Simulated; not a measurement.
Level of theory: DFT PBE, scalar-relativistic, plane waves, PAW. Cutoff 420 eV, Γ-centred meshes of about 0.25 Å⁻¹ or finer for metals and 0.3 Å⁻¹ for insulators (2π included), Gaussian smearing. Collinear spin where magnetic atoms keep a moment.

These are static total energies at zero pressure.

Two forms of Li2TiO2 were relaxed alike.

A. (no moments)

```xyz
5
Lattice="2.9788 0.0000 0.0000 -1.4894 2.5797 0.0000 0.0000 0.0000 5.7011" Properties=species:S:1:pos:R:3 pbc="T T T"
Li    1.4894    0.8599    2.0607
Li    0.0000    1.7198    3.6404
Ti    0.0000    0.0000    0.0000
O     0.0000    1.7198    1.4147
O     1.4894    0.8599    4.2863
```

B. (no moments)

```xyz
5
Lattice="1.9546 -4.9037 0.0000 1.9546 4.9037 0.0000 0.0000 0.0000 2.9886" Properties=species:S:1:pos:R:3 pbc="T T T"
Li    1.9546    1.6600    0.0000
Li    1.9546   -1.6600    0.0000
Ti    0.0000    0.0000    1.4943
O     1.9546   -3.6067    0.0000
O     1.9546    3.6067    0.0000
```

Question: Which would you expect to be lower, and how large is the difference?

Answer: B is lower, by 75 meV/atom. A has space group P-3m1 (No. 164), 8.8 Å³/atom and no gap on its mesh; B has space group Cmmm (No. 65), 11.5 Å³/atom and no gap. Counting O atoms around Li and Ti (those within 1.25 times the shortest such distance or 1.15 times the sum of covalent radii; a plus sign parts nearer from farther groups), A has Li 3+1, Ti 6 and B has Li 3, Ti 4. The lower one is the more open, so pressure narrows the difference. Both come from trial cells of a structure search, whose lowest cell (Immm, 10.5 Å³/atom) lies 34 meV/atom below the lower of the two.

Trial moments fell under 0.15 μB along the way in P-3m1 and Cmmm; another start might hold them. Cells relaxed within their symmetry can be saddle points. Some types were kept out of the candidates beforehand, so the set may lack a known form.

Timing: 5 of the runs behind this (PBE cell relaxation; inputs of 5 atoms) took 19 s to 3.9 min of wall time each (median 1.9 min), on one thread of Arm Neoverse V1. Launch command: `dft run input.yaml --threads 1 --pin off --max-ram 2560MiB --backend cpu --events-out ev --progress --plain --runs-dir out`. The hosts were shared, and the program was a development build.
